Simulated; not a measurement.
Level of theory: DFT PBE, scalar-relativistic, plane waves, PAW. All cells share a 420 eV cutoff and Γ-centred k meshes spaced at most about 0.3 Å⁻¹ (about 0.25 or finer for metals, 2π included). No spin polarisation.

Each guess is relaxed in cell and atoms at zero pressure, on a coarse mesh first where it starts far from rest and then on a converged one. The steps can't lower the symmetry of the start, but it can rise. Energies are static (0 K, no zero-point motion).

Two unrelaxed guesses for MgCd₃Te₄:

A.

```
Mg Cd Te
1.0
    -3.05126    3.05126    6.10253
     3.05126   -3.05126    6.10253
     3.05126    3.05126   -6.10253
Mg Cd Te
1 3 4
Cartesian
  0.0000 0.0000 0.0000
  0.0000 3.0513 3.0513
  0.0000 0.0000 6.1025
  3.0513 0.0000 3.0513
  -1.5256 1.5256 7.6282
  1.5256 1.5256 4.5769
  1.5256 -1.5256 7.6282
  1.5256 1.5256 -1.5256
```

B.

```
Mg Cd Te
1.0
     4.31928    0.00000    0.00000
    -2.15964    3.74061    0.00000
     0.00000    0.00000   14.06613
Mg Cd Te
1 3 4
Direct
  0.00000 0.00000 0.00000
  0.00000 0.00000 0.25000
  0.00000 0.00000 0.75000
  0.00000 0.00000 0.50000
  0.33333 0.66667 0.12500
  0.33333 0.66667 0.62500
  0.66667 0.33333 0.37500
  0.66667 0.33333 0.87500
```

Question: Do they relax into the same structure? If not, which is lower?

Answer: No. A ends lower, by 169 meV/atom. A: I-42m at 28.4 Å³/atom → I-42m at 35.8 Å³/atom; B: P-3m1 at 28.4 Å³/atom → P-3m1 at 28.5 Å³/atom. Counting Te atoms around Cd and Mg (those within 1.25 times the shortest such distance or 1.15 times the sum of covalent radii, 1.27 where that leaves under three), the end of A has Mg 4, Cd 4 and the end of B has Mg 6, Cd 6. End of A. Conventional cell: a = 6.591 Å, c = 13.181 Å. Mg has 4 Te at 2.82 Å; Cd on a site of symmetry -4 has 4 Te at 2.86 Å; around Te lie 1 Mg at 2.82 Å and 3 Cd at 2.86–2.87 Å; 1 more site not described. End of B. Conventional cell: a = 4.322 Å, c = 14.110 Å. Mg has 6 Te at 3.01 Å and 2 Cd at 3.48 Å; around Cd on a site of symmetry 3m lie 6 Te at 3.07 Å, 1 Mg at 3.48 Å and 1 Cd at 3.58 Å; Te on its first site is surrounded by 6 Cd at 3.07 Å; 2 more sites not described.

Cells without such a test can be saddle points. Shaken at random and relaxed again, the end of A came back. Spin–orbit coupling, which can matter for Te, is left out.
